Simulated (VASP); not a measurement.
BeCdO2:

```xyz
16
Lattice="5.3669 -0.0521 -0.0686 -0.0636 6.3252 0.0712 -0.0658 0.0558 5.0030" Properties=species:S:1:pos:R:3 pbc="T T T"
Be    2.2313    3.8526    2.4733
Be    5.0174    5.5560    2.5522
Be    3.1141    2.3153    4.7637
Be    0.2308    0.8357    0.0821
Cd    5.2218    2.3611    2.3389
Cd    3.1178    5.7475    5.0070
Cd    1.9546    0.7604    2.2716
Cd    0.5937    4.1124    4.7973
O     0.7733    4.0525    2.1293
O     2.6722    2.8825    1.5939
O     3.3007    5.0364    2.1394
O     0.0783    0.4823    1.4060
O     4.4122    2.1796    4.8599
O     2.2377    3.6152    4.2744
O     1.9099    1.1917    4.2951
O     5.1372    5.8418    4.0779
```

The cell was built by a generator and needn't be a form met in nature.

```yaml
Program: VASP 6.6.1
Task: relaxation of cell and atoms
Functional: PBE
Potentials_or_basis: VASP PAW PBE potentials, release 64 (Be, Cd, O)
Cutoff: 520 eV
k_mesh: 3 × 3 × 4
Occupations: gaussian, width 0.05 eV
Spin: no spin polarisation
```

At the start: pressure 21.5 GPa; volume 10.61 Å³/atom.

Problem. Where does the relaxation end?

Solution. Over 23 steps the energy falls by 494.0 meV/atom and the volume is 10.90 Å³/atom (+2.8 %); space group Pna2_1 (No. 33, to 0.05 Å).

Step by step:
```tsv
step	energy change (eV)	largest force (eV/Å)	pressure (GPa)	volume (Å³)
1	0.0000	9.2768	21.54	169.77
2	-3.9902	4.0756	-12.08	207.15
3	-5.7147	3.6950	-5.53	187.19
4	-7.0729	1.3211	-3.32	180.60
5	-7.1411	2.1311	-2.04	178.66
6	-7.6144	0.8593	1.50	173.26
7	-7.6249	0.7914	2.35	172.30
8	-7.7944	0.5194	-0.37	175.08
9	-7.8033	0.5149	-1.14	175.92
10	-7.8599	0.2482	-0.16	174.68
11	-7.8684	0.2232	0.38	174.01
12	-7.8842	0.1500	-0.06	174.44
13	-7.8869	0.1666	-0.27	174.70
14	-7.8937	0.0822	0.12	174.28
15	-7.8949	0.1011	0.30	174.05
16	-7.8995	0.0602	-0.09	174.51
17	-7.8998	0.0658	-0.19	174.65
18	-7.9019	0.0624	0.05	174.35
19	-7.9021	0.0883	0.16	174.21
20	-7.9037	0.0338	0.04	174.35
21	-7.9039	0.0431	0.01	174.40
22	-7.9039	0.0469	0.00	174.42
23	-7.9043	0.0262	-0.03	174.44
```

Final structure:
```
CELL_PARAMETERS angstrom
5.30128 -0.00250 0.00031
-0.00177 6.47420 0.00022
-0.00111 0.00133 5.08261
ATOMIC_POSITIONS crystal
Be 0.44003 0.62564 0.48887
Be 0.94035 0.87549 0.48804
Be 0.56478 0.37627 0.98930
Be 0.06553 0.12636 0.98847
Cd 0.91161 0.37784 0.48259
Cd 0.59428 0.87920 0.98254
Cd 0.41145 0.12240 0.48311
Cd 0.09246 0.62398 0.98205
O 0.12957 0.67245 0.42027
O 0.53043 0.42551 0.30978
O 0.62989 0.82856 0.42024
O 0.03064 0.07554 0.30826
O 0.87551 0.32919 0.92061
O 0.47405 0.57638 0.80983
O 0.37565 0.17316 0.92084
O 0.97516 0.92672 0.80795
```

Timing: the PBE cell relaxation behind this (16 atoms in its input) took 9.7 min of wall time on 2 MPI ranks of Intel Xeon Platinum 8488C (Sapphire Rapids). Command: `mpirun -np 2 vasp_std > vasp.out`. The host was shared with other jobs.
